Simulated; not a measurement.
## Structure relaxation of Bi3Ir

Computed with DFT PBE, scalar-relativistic, plane waves, PAW. Cutoff 420 eV, Γ-centred k mesh, Gaussian smearing, no spin polarisation in the final step.

Bi3Ir was placed on the A15 structure type (Pm-3n, No. 223), with Ir in place of Si, Bi in place of Cr, at a guessed volume.

```
Bi Ir
1.0
     6.02851    0.00000    0.00000
     0.00000    6.02851    0.00000
     0.00000    0.00000    6.02851
Bi Ir
6 2
Direct
  0.00000 0.50000 0.25000
  0.00000 0.50000 0.75000
  0.25000 0.00000 0.50000
  0.75000 0.00000 0.50000
  0.50000 0.75000 0.00000
  0.50000 0.25000 0.00000
  0.00000 0.00000 0.00000
  0.50000 0.50000 0.50000
```

Cell and atoms relax at zero pressure; the relaxation can't lower the symmetry of the start.

Energies over the elements count from the elements' standard structures at the same level, with no empirical corrections.

Question: Describe the relaxed structure.

Answer: It keeps Pm-3n (No. 223). The result has the A15 structure. Conventional cell: a = 5.946 Å. Bi is coordinated by 2 Bi at 2.97 Å, 4 Ir at 3.32 Å and 8 Bi at 3.64 Å; around Ir lie 12 Bi at 3.32 Å.

```
Bi Ir
1.0
     5.94618    0.00000    0.00000
     0.00000    5.94618    0.00000
     0.00000    0.00000    5.94618
Bi Ir
6 2
Direct
  0.00000 0.50000 0.25000
  0.00000 0.50000 0.75000
  0.25000 0.00000 0.50000
  0.75000 0.00000 0.50000
  0.50000 0.75000 0.00000
  0.50000 0.25000 0.00000
  0.00000 0.00000 0.00000
  0.50000 0.50000 0.50000
```

Question: What are its volume, energy, density and gap?

Answer: The volume per atom is 26.28 Å³, the density is 12.94 g/cm³ and the energy over the elements is 0.57 eV/atom. The gap on the 6×6×6 mesh is 0 eV (a metal).

The final run used a 6×6×6 mesh on its 8-atom cell and 0.10 eV smearing. For metals, differences of a few meV/atom aren't resolved. Spin–orbit coupling is left out. A structure relaxed within its symmetry needn't be a true minimum. The steps took of the order of 2.3 core-minutes in all.